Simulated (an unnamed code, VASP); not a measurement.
## Two plane-wave programs on Ti

Contents of POSCAR:

```
Ti
1.0
    1.5411757711      0.8897982463      1.9901651829
   -1.5411757711      0.8897982463      1.9901651829
    0.0000000000     -1.7795964925      1.9901651829
Ti
1
Direct
    0.0000000000      0.0000000000      0.0000000000
```

File INCAR.step1:

```
PREC = Accurate
ENCUT = 600
ISMEAR = 0
SIGMA = 0.1
LREAL = F
LASPH = T
NELM = 100
GGA = PE
ALGO = Normal
EDIFF = 1E-4
LWAVE = T
LCHARG = F
```

INCAR.step2

```
PREC = Accurate
ENCUT = 600
EDIFF = 1E-6
ISMEAR = 0
SIGMA = 0.1
LREAL = F
LASPH = T
NELM = 100
ALGO = Normal
ISIF = 3
LWAVE = F
LCHARG = F
METAGGA = R2SCAN
LMIXTAU = T
IBRION = 2
NSW = 90
EDIFFG = -0.04
ISTART = 1
```

File KPOINTS:

```
regular mesh
0
Gamma
  9 9 9
```

Input for the unnamed code:

```yaml
crystal:
  lattice:
    - [1.5411757711, 0.8897982463, 1.9901651829]
    - [-1.5411757711, 0.8897982463, 1.9901651829]
    - [0.0, -1.7795964925, 1.9901651829]
  atoms:
    - { symbol: Ti, position: [0.0, 0.0, 0.0] }
basis:
  ecutwfc: 500
kpoints:
  mp_grid: { grid: [9, 9, 9] }
hamiltonian:
  xc: r2scan
scf:
  occupations: { method: gaussian, width: 0.1 }
  lower_state_search: "off"
output:
  forces: true
  stress: true
  eigenvalues: true
relax:
  adjacent_minimum: "off"
  f_tol: 0.04
  max_steps: 70
  cell: { stress_tol: 0.4 }
```

Alike in both runs: task relaxation of cell and atoms; functional r2SCAN; k mesh 9 × 9 × 9; occupations gaussian, width 0.1 eV; no spin polarisation.

|  | VASP | unnamed code |
| --- | --- | --- |
| version | VASP 6.6.1 | unnamed code |
| potentials or method | VASP PAW PBE potentials, release 64 (Ti_sv) | scalar-relativistic, plane waves, PAW |
| plane-wave cutoff (eV) | 600 | 500 |
| valence electrons in the cell | 12 | 12 |

The unnamed code gave:

```
gap on the k mesh at the Fermi level, each at its own relaxed structure (eV) : none
relaxed volume (Å³/atom)                                                     : 17.38
relaxed cell length with the largest relative difference (Å)                 : 2.908
energy change over the relaxation (meV/atom)                                 : -261
```

Q: Estimate VASP's values.

A: gap on the k mesh at the Fermi level, each at its own relaxed structure (eV): none; relaxed volume (Å³/atom): 17.45; relaxed cell length with the largest relative difference (Å): 2.909; energy change over the relaxation (meV/atom): -265.

A gap of «none» marks a metal or a gap that the smearing closes.

Caveats: the PAW data sets were made with another functional, which shifts forces and pressure a little (VASP).
